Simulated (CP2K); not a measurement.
Crystal: TePt.

```
Pt Te
1.0
     3.55919    0.00000    0.00000
     0.00000    3.55919    0.00000
     0.00000    0.00000    3.55919
Pt Te
1 1
Direct
  0.00000 0.00000 0.00000
  0.50000 0.50000 0.50000
```

Measurements of this composition are mostly on another form, of space group No. 166.

Base run:

* Program: CP2K 2026.2
* Functional: PBE
* Potentials or basis: POTENTIAL_UZH Pt GTH-PBE-q18, Te GTH-PBE-q6; TZVP-MOLOPT-PBE-GTH basis
* Density cutoff: 9184 eV
* k mesh: 8 × 8 × 8
* Occupations: fermi-dirac, width 0.05 eV
* Spin: no spin polarisation

Its results: band gap on the k mesh none (metal or under the smearing width); pressure -8.6 GPa.

**Question.** The run is repeated on the same cell with these changes: functional from PBE to BEEF-vdW. What comes out?

**Answer.** Band gap on the k mesh none (metal or under the smearing width); pressure -5.4 GPa.

Caveats: the basis of atomic orbitals isn't converged, which shifts pressures, moduli and gaps; the potentials were made for another functional, which shifts forces and pressure (some runs).

Not every run made on this cell is shown here.

Wall-clock times with 2 atoms in the input: PBE single point, 20 s; BEEF-vdW single point, 22 s. They ran on one thread of Arm Neoverse V2. Launch command: `OMP_NUM_THREADS=1 cp2k.psmp -i tept_scf.inp -o tept_scf.out`. Each time covers all that its run computed. The hosts were shared, so the times are rough.
